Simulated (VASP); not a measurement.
# Mg: convergence, RPA pressure from two volumes

Mg, Fm-3m (no. 225), 1 atom in the cell. PBE, RPA total energies; PAW potentials Mg_GW (PBE set). VASP 6.6.1.

Wanted: RPA pressure within 0.5 GPa.

Volumes (share of the given one): 0.97, 1.03; Procedure: DFT and exact exchange, then all-in-one ACFDT on the same mesh.

The series start from Plane-wave cutoff ENCUT (eV): 200; k mesh: 8x8x8; Smearing width SIGMA (eV): 0.1; Frequency points NOMEGA: 16; Share of all bands kept (NBANDSEXACT over plane waves): 1. Each series keeps the choices made before it, and each single choice may use up half of a tolerance. Times cover all steps of a run.

## Plane-wave cutoff ENCUT (eV)

| Plane-wave cutoff ENCUT (eV) | RPA pressure (GPa) |
|---|---|
| 150 | 1.38 |
| 200 | 1.37 |
| 250 | 1.31 |
| 300 (reference) | 1.30 |

## k mesh

| k mesh | RPA pressure (GPa) |
|---|---|
| 2x2x2 | 3.25 |
| 4x4x4 | 0.60 |
| 6x6x6 | 1.08 |
| 8x8x8 (reference) | 1.38 |

## Smearing width SIGMA (eV)

| Smearing width SIGMA (eV) | RPA pressure (GPa) |
|---|---|
| 0.2 | 1.39 |
| 0.1 | 1.38 |
| 0.05 (reference) | 1.38 |

These runs use the 8 × 8 × 8 mesh, and narrower widths need denser meshes.

## Frequency points NOMEGA

| Frequency points NOMEGA | RPA pressure (GPa) |
|---|---|
| 6 | 21.86 |
| 8 | 2.56 |
| 12 | 1.40 |
| 16 | 1.39 |
| 24 (reference) | 1.39 |

## Share of all bands kept (NBANDSEXACT over plane waves)

| Share of all bands kept (NBANDSEXACT over plane waves) | RPA pressure (GPa) | Time (s) |
|---|---|---|
| 0.2 | 6.51 | 25 |
| 0.4 | 4.05 | 26 |
| 0.7 | 1.53 | 30 |
| 1 (reference) | 1.40 | 34 |

## Question

The rows run from the loosest to the tightest. For each series: choose the loosest value from which every tighter one stays within half of the tolerance.

## Answer

- Plane-wave cutoff ENCUT (eV): 150
- k mesh: 8x8x8, the tightest run, since the next looser one is off by more than half of the tolerance (convergence isn't shown beyond it)
- Smearing width SIGMA (eV): 0.2
- Frequency points NOMEGA: 12
- Share of all bands kept (NBANDSEXACT over plane waves): 0.7

## All choices together

| Input | RPA pressure (GPa) | Time (s) |
|---|---|---|
| SIGMA = 0.2 on a coarse mesh (naive) | 0.66 | 27 |
| chosen settings | 1.53 | 30 |
| reference settings throughout | 1.30 | 246 |

The chosen settings stay within the tolerance of the reference run, but the reference itself isn't shown to be converged in: k mesh.

## The input

INCAR.step1:
```
SYSTEM = Mg
  ALGO = Normal
  EDIFF = 1E-8
  ENCUT = 150
  GGA = PE
  ISMEAR = 0
  KPAR = 4
  LASPH = .True.
  LCHARG = .False.
  LREAL = .False.
  LWAVE = .True.
  PREC = Accurate
  SIGMA = 0.2
```

INCAR.step2, as INCAR.step1 but for:
```
- ALGO = Normal
- LWAVE = .True.
+ AEXX = 1.0
+ AGGAC = 0.0
+ ALDAC = 0.0
+ ALGO = Eigenval
+ LHFCALC = .True.
+ LWAVE = .False.
+ NELM = 1
+ PRECFOCK = Fast
```

INCAR.step3:
```
SYSTEM = Mg
  ALGO = ACFDT
  EDIFF = 1E-8
  ENCUT = 150
  ESF_SPLINES = .True.
  GGA = PE
  ISMEAR = 0
  LASPH = .True.
  LCHARG = .False.
  LREAL = .False.
  LWAVE = .False.
  NBANDSEXACT = 70
  NOMEGA = 12
  PREC = Accurate
  PRECFOCK = Fast
  SIGMA = 0.2
```

INCAR.step6, as INCAR.step3 but for:
```
- NBANDSEXACT = 70
+ NBANDSEXACT = 79
```

KPOINTS:
```
Automatic mesh
0
Gamma
  8 8 8
  0 0 0
```

POSCAR.step1:
```
Mg
1.0
    0.0000000000      2.2215851975      2.2215851975
    2.2215851975      0.0000000000      2.2215851975
    2.2215851975      2.2215851975      0.0000000000
Mg
1
Direct
    0.0000000000      0.0000000000      0.0000000000
```

POSCAR.step4:
```
Mg
1.0
    0.0000000000      2.2664778016      2.2664778016
    2.2664778016      0.0000000000      2.2664778016
    2.2664778016      2.2664778016      0.0000000000
Mg
1
Direct
    0.0000000000      0.0000000000      0.0000000000
```

Commands (each step's output is kept before the next begins):
```
cat potpaw_PBE.64/Mg_GW/POTCAR > POTCAR
cp INCAR.step1 INCAR
cp POSCAR.step1 POSCAR
mpirun -np 4 vasp_std > vasp.out
cp INCAR.step2 INCAR
mpirun -np 4 vasp_std > vasp.out
rm WAVECAR CHG
cp INCAR.step3 INCAR
mpirun -np 4 vasp_std > vasp.out
rm WAVECAR CHG
cp INCAR.step1 INCAR
cp POSCAR.step4 POSCAR
mpirun -np 4 vasp_std > vasp.out
cp INCAR.step2 INCAR
mpirun -np 4 vasp_std > vasp.out
rm WAVECAR CHG
cp INCAR.step6 INCAR
mpirun -np 4 vasp_std > vasp.out
```

The chosen input took VASP 6.6.1 30 s on 4 cores (Intel Xeon 6975P-C (Granite Rapids)), a shared host.
